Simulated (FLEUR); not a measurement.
## free-standing triangular Fe monolayer, spacing 2.52 A: anisotropy and exchange couplings by force theorems

One state of free-standing triangular Fe monolayer, spacing 2.52 A is converged without symmetry. Force theorems then give its anisotropy and exchange couplings.

Program: FLEUR MaX-R8.1. Level of theory: LDA (VWN); all-electron FLAPW film, Dirac cores, scalar-relativistic bands. Results are calculated unless marked as measured.

**1. The structure**

The cell holds 1 atom: 1 Fe. Its edges and angles: a = 2.520 Å, b = 2.520 Å, c = 14.000 Å, α = 90.0°, β = 90.0°, γ = 120.0°. Model lattice. Vacuum lies along c.

**2. Reference state**

The force theorems are single passes in this state's potential, so it has to be converged first.

No symmetry is used, so that later steps may turn the spins freely; k and −k are joined. FLEUR takes the sheet as a true film: the images along c are dropped, heights are typed in bohr, and the vacuum on both sides is semi-infinite. inpgen writes inp.xml from crystal.txt; cutoffs, mixing, functional, smearing and local orbitals are then set in the file. The k list scf (kpts.xml, not shown) is a Γ-centred 14×14×1 mesh; where the ranks do not divide the number of points, some are split in two of half the weight.

Input file inp.xml:

```
<?xml version="1.0" encoding="UTF-8" standalone="no"?>
<fleurInput fleurInputVersion="0.39">
   <comment>
      Fe
   </comment>
   <calculationSetup>
      <cutoffs Kmax="3.63" Gmax="12.7" GmaxXC="12.7" numbands="0"/>
      <scfLoop itmax="120" minDistance="0.00002" maxIterBroyd="8" imix="Anderson" alpha="0.03" precondParam="0.0" spinf="2.0" sdNocoIR="T"/>
      <coreElectrons ctail="F" frcor="F" kcrel="1" coretail_lmax="0"/>
      <xcFunctional name="vwn" relativisticCorrections="F"/>
      <magnetism jspins="2" l_noco="F" l_ss="F">
         <qss>0.0 0.0 0.0</qss>
         <mtNocoParams l_mperp="F" l_mtNocoPot="F" l_relaxSQA="F" mag_mixing_scheme="0" mix_RelaxWeightOffD="1.0" l_constrained="F" mix_constr="1.0"/>
         <sourceFreeMag l_sourceFree="F" l_scaleMag="F" mag_scale="1.0"/>
      </magnetism>
      <soc l_soc="F" theta="0.0" phi="0.0" spav="F"/>
      <expertModes spex="0" secvar="F"/>
      <geometryOptimization l_f="F" forcealpha="1.0" forcemix="BFGS" epsdisp="0.00001" epsforce="0.00001"/>
      <ldaU l_linMix="F" mixParam="0.05" spinf="1.0"/>
   </calculationSetup>
   <cell>
      <bzIntegration valenceElectrons="16.0" mode="hist" fermiSmearingEnergy="0.00183747">
         <kPointListSelection listName="scf"/>
         <xi:include xmlns:xi="http://www.w3.org/2001/XInclude" href="kpts.xml"> </xi:include>
      </bzIntegration>
      <xi:include xmlns:xi="http://www.w3.org/2001/XInclude" href="sym.xml"> </xi:include>
      <filmLattice scale="1.0" dVac="5.32" dTilda="7.82">
         <bravaisMatrixFilm>
            <row-1>    4.7621098148679719     0.0000000044408564</row-1>
            <row-2>   -2.3810549112701298     4.1241080730520672</row-2>
         </bravaisMatrixFilm>
         <vacuumEnergyParameters vacuum="1" spinUp="-.25" spinDown="-.25"/>
         <vacuumEnergyParameters vacuum="2" spinUp="-.25" spinDown="-.25"/>
      </filmLattice>
   </cell>
   <atomSpecies>
      <species name="Iron (Fe) 2.800" element="Fe" atomicNumber="26">
         <mtSphere radius="2.26" gridPoints="747" logIncrement="0.016"/>
         <atomicCutoffs lmax="8" lnonsphr="6"/>
         <electronConfig flipSpins="F">
            <coreConfig>(1s1/2) (2s1/2) (2p1/2) (2p3/2)</coreConfig>
            <valenceConfig>(3s1/2) (3p1/2) (3p3/2) (4s1/2) (3d3/2) (3d5/2)</valenceConfig>
            <stateOccupation state="(3d3/2)" spinUp="1.4" spinDown="1.0"/>
            <stateOccupation state="(3d5/2)" spinUp="3.0" spinDown="0.6"/>
         </electronConfig>
         <energyParameters s="4" p="4" d="3" f="4"/>
         <lo type="SCLO" l="0" n="3" eDeriv="0"/>
         <lo type="SCLO" l="1" n="3" eDeriv="0"/>
      </species>
   </atomSpecies>
   <atomGroups>
      <atomGroup species="Iron (Fe) 2.800">
         <filmPos label="                   1">.0000000000 .0000000000 .0000000000</filmPos>
         <force calculate="T" relaxXYZ="TTT"/>
         <nocoParams  alpha="0.0" beta="0.0"/>
      </atomGroup>
   </atomGroups>
   <output dos="F" band="F" slice="F">
      <bandDOS minEnergy="-.5*Htr" maxEnergy="0.5*Htr" sigma="0.015" storeEVData="T"/>
      <plotting iplot="0" polar="F">
         <plot TwoD="T" vec1="  1.0  0.0  0.0" vec2="  0.0  1.0  0.0" vec3="  0.0  0.0  1.0" zero="  0.0  0.0 -0.5" file="plot"/>
      </plotting>
      <moessbauerParams electricFieldGradient="F" isomerShift="F" coreHyperfine="F" valenceHyperfine="F"/>
   </output>
</fleurInput>
```

Input file crystal.txt:

```
Fe
&input film=T cartesian=F /
2.51999998988  0.00000000235  0.00000000000
-1.25999999697  2.18238400759  0.00000000000
0.00000000000  0.00000000000  1.00000000000
1.8897261246
1.0 1.0 1.0

1
26 0.00000000000  0.00000000000  0.00000000000 : 2.800

&kpt div1=14 div2=14 div3=1 gamma=T /
```

On the command line:

```bash
> OMP_NUM_THREADS=1 inpgen -f crystal.txt -nosym -noco > inpgen.log  # inp.xml is then edited as shown
> OMP_NUM_THREADS=1 mpirun -n 4 fleur_MPI > fleur.log
```

Output:

```text
Welcome to FLEUR        (www.flapw.de)
      MaX-Release 8.1          (www.max-centre.eu)

 ========== k-point set info ==========
 Selected k-point list: scf
 k-point list type: mesh
 0 x 0 x 0
 Number of k points: 100

 ------------Calculation Setup---------------------------
 Number of MPI-tasks      :            4
 Number of PE/node        :            4
 Number of OMP-threads    :            1
 k-points in parallel     :            4
 pe's per k-point         :            1
 No of k-point loops      :           25
 Eigenvalue solver        :       lapack
 Number of basis functions:          141
 Approximate size of matrices (H+S) per k-point:         0.001 GB
 --------------------------------------------------------
 Complex matrix made real
 Complex matrix made real
 [... lines of the core solver left out ...]
 Iteration:     1   Distance:      13.32093674 me/bohr^3
 [... lines of the core solver left out ...]
 Iteration:     2   Distance:      12.16376889 me/bohr^3
 [... lines of the core solver left out ...]
 Iteration:     3   Distance:       8.37787485 me/bohr^3
 [... lines of the core solver left out ...]
 Iteration:     4   Distance:       9.64174917 me/bohr^3
 [... lines of the core solver left out ...]
 Iteration:     5   Distance:       2.85354112 me/bohr^3
 [... lines of the core solver left out ...]
 Iteration:     6   Distance:       3.02564438 me/bohr^3
 [... lines of the core solver left out ...]
 Iteration:     7   Distance:       2.11888106 me/bohr^3
 [... lines of the core solver left out ...]
 Iteration:     8   Distance:       0.91751727 me/bohr^3
 [... lines of the core solver left out ...]
 Iteration:     9   Distance:       0.87832693 me/bohr^3
 [... lines of the core solver left out ...]
 Iteration:    10   Distance:       0.54073283 me/bohr^3
 [... lines of the core solver left out ...]
 Iteration:    11   Distance:       0.24149663 me/bohr^3
 [... lines of the core solver left out ...]
 Iteration:    12   Distance:       0.22585749 me/bohr^3
 [... lines of the core solver left out ...]
 Iteration:    13   Distance:       0.05291173 me/bohr^3
 [... lines of the core solver left out ...]
[... rest left out ...]

--- out.xml (last complete iteration) ---
<iteration numberForCurrentRun="   26" overallNumber="   26">
         <energyParameters units="Htr">
            <atomicEP atomType="1" spin="1" branch="4s" branchLowest="-3.39" branchHighest="1.42" value="-0.3140065631"/>
            <atomicEP atomType="1" spin="1" branch="4p" branchLowest="-2.14" branchHighest="2.00" value="-0.1784951995"/>
            <atomicEP atomType="1" spin="1" branch="3d" branchLowest="-9.99" branchHighest="-0.13" value="-0.2654231904"/>
            <atomicEP atomType="1" spin="1" branch="4f" branchLowest="-9.99" branchHighest="3.05" value="0.1364327899"/>
            <loAtomicEP atomType="1" spin="1" branch="3s" branchLowest="-29.98" branchHighest="-3.39" value="-3.3973816226"/>
            <loAtomicEP atomType="1" spin="1" branch="3p" branchLowest="-25.57" branchHighest="-2.14" value="-2.1643746301"/>
            <vacuumEP vacuum="1" spin="1" vzIR="-0.2870769504" vzInf="-0.0000234857" value="-0.2500234857"/>
            <vacuumEP vacuum="2" spin="1" vzIR="-0.2870769500" vzInf="-0.0000234851" value="-0.2500234851"/>
            <atomicEP atomType="1" spin="2" branch="4s" branchLowest="-3.27" branchHighest="1.50" value="-0.2874585047"/>
            <atomicEP atomType="1" spin="2" branch="4p" branchLowest="-2.03" branchHighest="2.08" value="-0.1553774996"/>
            <atomicEP atomType="1" spin="2" branch="3d" branchLowest="-9.99" branchHighest="-0.02" value="-0.1795588243"/>
            <atomicEP atomType="1" spin="2" branch="4f" branchLowest="-9.99" branchHighest="3.12" value="0.1567896804"/>
            <loAtomicEP atomType="1" spin="2" branch="3s" branchLowest="-29.93" branchHighest="-3.27" value="-3.2849410237"/>
            <loAtomicEP atomType="1" spin="2" branch="3p" branchLowest="-25.53" branchHighest="-2.03" value="-2.0551852056"/>
            <vacuumEP vacuum="1" spin="2" vzIR="-0.2782267246" vzInf="-0.0000234857" value="-0.2500234857"/>
            <vacuumEP vacuum="2" spin="2" vzIR="-0.2782267241" vzInf="-0.0000234851" value="-0.2500234851"/>
         </energyParameters>
         <bandgap value="0.0000000000" units="eV"/>
         <sumValenceSingleParticleEnergies value="-21.3565160196" units="Htr"/>
         <FermiEnergy value="-0.1841097056" units="Htr"/>
         <valenceDensity>
            <mtCharges spin="1">
               <mtCharge atomType="1" total="8.7189689" s="1.2025662" p="3.1030659" d="4.4039279" f="0.0071312"/>
            </mtCharges>
            <mtCharges spin="2">
               <mtCharge atomType="1" total="5.8869554" s="1.1830093" p="3.0923593" d="1.6057225" f="0.0046072"/>
            </mtCharges>
            <spinDependentCharge spin="1" total="9.4578469" interstitial="0.6261820" mtSpheres="8.7189689" vacuum1="0.0563480" vacuum2="0.0563480"/>
            <spinDependentCharge spin="2" total="6.5421533" interstitial="0.5527457" mtSpheres="5.8869554" vacuum1="0.0512261" vacuum2="0.0512261"/>
            <totalCharge value="16.0000002200"/>
         </valenceDensity>
         <allElectronCharges>
            <spinDependentCharge spin="1" total="14.4578522" interstitial="0.6261820" mtSpheres="13.7189742" vacuum1="0.0563480" vacuum2="0.0563480"/>
            <spinDependentCharge spin="2" total="11.5421480" interstitial="0.5527457" mtSpheres="10.8869501" vacuum1="0.0512261" vacuum2="0.0512261"/>
            <totalCharge value="26.0000002203"/>
         </allElectronCharges>
         <magneticMomentsInMTSpheres units="muBohr">
            <globalMagMoment atomType="1" vec="0.00000   0.00000   2.83202"/>
            <localMagMoment atomType="1" vec="0.00000   0.00000   2.83202"/>
         </magneticMomentsInMTSpheres>
         <moessbauerParams unitsHFF="kG" unitsIS="e/bohr^3" unitsEFG="Htr/bohr^2">
         </moessbauerParams>
         <totalEnergy value="    -1270.5156945039" units="Htr">
            <sumOfEigenvalues value="     -747.5418053730">
               <coreElectrons value="-726.1852893534"/>
               <valenceElectrons value="-21.3565160196"/>
            </sumOfEigenvalues>
            <densityCoulombPotentialIntegral value="-1963.7737333113"/>
            <densityEffectivePotentialIntegral value="-2034.7413367285"/>
            <chargeDenXCDenIntegral value="-53.6133493581"/>
            <FockExchangeEnergyValence value="0.0000000000"/>
            <FockExchangeEnergyCore value="0.0000000000"/>
            <atomTypeDependentContributions atomType="1">
               <electronNucleiInteractionDifferentMTs value="1516.7969843065"/>
               <MadelungTerm value="-5.4180255392"/>
            </atomTypeDependentContributions>
            <tkbTimesEntropy value="0.0003808537"/>
            <freeEnergy value="-1270.5160753577"/>
            <extrapolationTo0K value="-1270.5158849308"/>
         </totalEnergy>
         <densityConvergence units="me/bohr^3">
            <chargeDensity spin="1" distance="0.0000027949"/>
            <chargeDensity spin="2" distance="0.0000029990"/>
            <overallChargeDensity distance="0.0000037377"/>
            <spinDensity distance="0.0000044317"/>
         </densityConvergence>
      </iteration>
```

Elapsed: 22 s, on 4 MPI ranks of Intel Xeon 6975P-C (Granite Rapids), shared host; peak memory 0.49 GiB.

Numbers from this step:

```
free energy                                                       : -34572.5037 eV
program's band gap on this mesh (in a metal only a level spacing) : 0 eV
magnetization                                                     : 2.916 μB
final state                                                       : ferromagnetic
largest moment                                                    : 2.832 μB
```

After 26 cycles the largest moment stands at 2.83 μB.

**3. Energy against the direction of the moments, rung 1**

Anisotropy is a small difference, so it is taken from sums over occupied states at a frozen potential, where most errors cancel.

One pass with spin–orbit coupling for each direction, from the saved density. Inversion lets half of the mesh serve, which the program's warning doesn't know. The k list mae (kpts.xml, not shown) is a Γ-centred 10×10×1 mesh.

inp.xml: that of step 2 with these lines changed.

```diff
@@ -6,4 +6,4 @@
    <calculationSetup>
-      <cutoffs Kmax="3.63" Gmax="12.7" GmaxXC="12.7" numbands="0"/>
-      <scfLoop itmax="120" minDistance="0.00002" maxIterBroyd="8" imix="Anderson" alpha="0.03" precondParam="0.0" spinf="2.0" sdNocoIR="T"/>
+      <cutoffs Kmax="3.63" Gmax="12.7" GmaxXC="12.7" numbands="40"/>
+      <scfLoop itmax="1" minDistance="0.00002" maxIterBroyd="8" imix="Anderson" alpha="0.03" precondParam="0.0" spinf="2.0" sdNocoIR="T"/>
       <coreElectrons ctail="F" frcor="F" kcrel="1" coretail_lmax="0"/>
@@ -15,3 +15,3 @@
       </magnetism>
-      <soc l_soc="F" theta="0.0" phi="0.0" spav="F"/>
+      <soc l_soc="T" theta="0.0" phi="0.0" spav="F"/>
       <expertModes spex="0" secvar="F"/>
@@ -22,3 +22,3 @@
       <bzIntegration valenceElectrons="16.0" mode="hist" fermiSmearingEnergy="0.00183747">
-         <kPointListSelection listName="scf"/>
+         <kPointListSelection listName="mae"/>
          <xi:include xmlns:xi="http://www.w3.org/2001/XInclude" href="kpts.xml"> </xi:include>
@@ -64,2 +64,5 @@
    </output>
+   <forceTheorem>
+      <MAE theta="0.0 1.5707963 1.5707963 0.5235988 1.0471976" phi="0.0 0.0 1.5707963 0.0 0.0"/>
+   </forceTheorem>
 </fleurInput>
```

On the command line:

```bash
> OMP_NUM_THREADS=1 mpirun -n 4 fleur_MPI -warn_only > fleur.log
```

Output:

```text
[banner, memory and clock lines left out]
Welcome to FLEUR        (www.flapw.de)
      MaX-Release 8.1          (www.max-centre.eu)
************FLEUR-Warning*****************
Error message: k-point set is not compatible to missing time-reversal symmetry in calculation.
Error occurred in subroutine: gen_bz
Error from PE:0/4
Other PEs with error messages:
************FLEUR-Warning*****************
Error message: k-point set is not compatible to missing time-reversal symmetry in calculation.
Error occurred in subroutine: gen_bz
     1-k-point set is not compatible to missing time-reversal symmetry in calculation.
     2-k-point set is not compatible to missing time-reversal symmetry in calculation.
     3-k-point set is not compatible to missing time-reversal symmetry in calculation.
*****************************************
Error from PE:2/4
*****************************************

 ========== k-point set info ==========
 Selected k-point list: mae
 k-point list type: mesh
 0 x 0 x 0
 Number of k points: 52

 [... set-up left out ...]
 ********************************************************************
 Run finished successfully
 Stop message:
   Forcetheorem MAE
 ********************************************************************

--- out.xml (force theorem) ---
<Forcetheorem_MAE Angles="5" units="Htr">
            <Angle theta="0.0000000" phi="0.0000000" ev-sum="-21.356279411"/>
            <Angle theta="1.5707963" phi="0.0000000" ev-sum="-21.356272386"/>
            <Angle theta="1.5707963" phi="1.5707963" ev-sum="-21.356272214"/>
            <Angle theta="0.5235988" phi="0.0000000" ev-sum="-21.356277693"/>
            <Angle theta="1.0471976" phi="0.0000000" ev-sum="-21.356274094"/>
         </Forcetheorem_MAE>
```

Elapsed: 3.3 s, on 4 MPI ranks; peak memory 0.33 GiB; 12 s of CPU time.

Anisotropy energies, by row:

```csv
axis,x,y,z,band energy less the first axis' (meV a cell)
z,0,0,1,0
x,1,0,0,0.1912
y,0,1,0,0.1958
30 degrees from z toward x,0.5,0,0.866,0.04675
60 degrees from z toward x,0.866,0,0.5,0.1447
```

Shape anisotropy is not in these numbers.

**4. Anisotropy by the force theorem, rung 2**

A second rung shows how far the first can be trusted.

The k list mae (kpts.xml, not shown) is a Γ-centred 29×29×1 mesh.

inp.xml is that of step 3.

Output:

```text
[banner, memory and clock lines left out]
Welcome to FLEUR        (www.flapw.de)
      MaX-Release 8.1          (www.max-centre.eu)
************FLEUR-Warning*****************
Error message: k-point set is not compatible to missing time-reversal symmetry in calculation.
Error occurred in subroutine: gen_bz
Error from PE:0/4
************FLEUR-Warning*****************
Error message: k-point set is not compatible to missing time-reversal symmetry in calculation.
Error occurred in subroutine: gen_bz
Error from PE:1/4
************FLEUR-Warning*****************
[...]
********************************************************************
 Run finished successfully
 Stop message:
   Forcetheorem MAE
 ********************************************************************

--- out.xml (force theorem) ---
<Forcetheorem_MAE Angles="5" units="Htr">
            <Angle theta="0.0000000" phi="0.0000000" ev-sum="-21.356795143"/>
            <Angle theta="1.5707963" phi="0.0000000" ev-sum="-21.356790454"/>
            <Angle theta="1.5707963" phi="1.5707963" ev-sum="-21.356790462"/>
            <Angle theta="0.5235988" phi="0.0000000" ev-sum="-21.356794057"/>
            <Angle theta="1.0471976" phi="0.0000000" ev-sum="-21.356791664"/>
         </Forcetheorem_MAE>
```

Run time: 12 s. Hardware: 4 MPI ranks; peak memory 0.47 GiB.

Anisotropy energies, by row:

```csv
axis,x,y,z,band energy less the first axis' (meV a cell)
z,0,0,1,0
x,1,0,0,0.1276
y,0,1,0,0.1274
30 degrees from z toward x,0.5,0,0.866,0.02955
60 degrees from z toward x,0.866,0,0.5,0.09467
```

[end of part 1 of 2]

[Logs and program files are shortened in this print: banners, set-up blocks, solver, clock and traceback lines can be left out without a mark of their own.]

[Logs are printed without paths, hosts, clocks, repeated set-up lines and the standing remarks that a program may print on its own settings, such as how far it seeks lower states.]

[Hosts, paths, dates, database ids (printed as entryN), source tags and the programs' standing remarks are cut or masked in the printed files.]

[Where a cell is said to come from a database of computed structures, the database is the Materials Project.]
